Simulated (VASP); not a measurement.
The system is Ti2AlC.

```xyz
8
Lattice="3.0400 0.0000 0.0000 -1.5200 2.6327 0.0000 0.0000 0.0000 13.5900" Properties=species:S:1:pos:R:3 pbc="T T T"
Ti    0.0000    1.7551    1.1416
Ti    1.5200    0.8776   12.4484
Ti    1.5200    0.8776    7.9366
Ti    0.0000    1.7551    5.6534
Al    0.0000    1.7551   10.1925
Al    1.5200    0.8776    3.3975
C     0.0000    0.0000    0.0000
C     0.0000    0.0000    6.7950
```

The cell was built by a generator and needn't be a form met in nature.

| Item | Value |
| --- | --- |
| Program | VASP 6.6.1 |
| Task | relaxation of cell and atoms |
| Functional | PBE |
| Potentials or basis | VASP PAW PBE potentials, release 64 (Ti_sv, Al, C) |
| Cutoff | 600 eV |
| k mesh | 16 × 16 × 4 |
| Occupations | methfessel-paxton, width 0.2 eV |
| Spin | no spin polarisation |

At the start: pressure 4.3 GPa; volume 13.60 Å³/atom.

Q: How do energy, volume and symmetry change on relaxing?

A: Over 6 steps the energy falls by 4.9 meV/atom and the volume is 13.98 Å³/atom (+2.9 %); space group P6_3/mmc (No. 194, to 0.05 Å).

Step by step:
| step | energy change (eV) | largest force (eV/Å) | pressure (GPa) | volume (Å³) |
| --- | --- | --- | --- | --- |
| 1 | 0.0000 | 0.0930 | 4.30 | 108.77 |
| 2 | 0.0108 | 0.4880 | -4.29 | 114.61 |
| 3 | -0.0354 | 0.1897 | 0.07 | 111.45 |
| 4 | -0.0391 | 0.0369 | -0.01 | 111.80 |
| 5 | -0.0392 | 0.0051 | -0.02 | 111.88 |
| 6 | -0.0394 | 0.0003 | 0.01 | 111.87 |

Final structure:
```
Ti Al C
1.0
     3.06688    0.00000    0.00000
    -1.53344    2.65600    0.00000
     0.00000    0.00000   13.73349
Ti Al C
4 2 2
Cartesian
  0.0000 1.7707 1.1455
  1.5334 0.8853 12.5880
  1.5334 0.8853 8.0122
  0.0000 1.7707 5.7213
  0.0000 1.7707 10.3001
  1.5334 0.8853 3.4334
  1.5334 2.6560 0.0000
  -1.5334 2.6560 6.8667
```

The PBE cell relaxation behind this (8 atoms in its input) took 9.9 min of wall time on 8 MPI ranks of Intel Xeon Platinum 8375C (Ice Lake). The command was `mpirun -np 8 vasp_std > vasp.out`. The host was shared, so the time is rough.
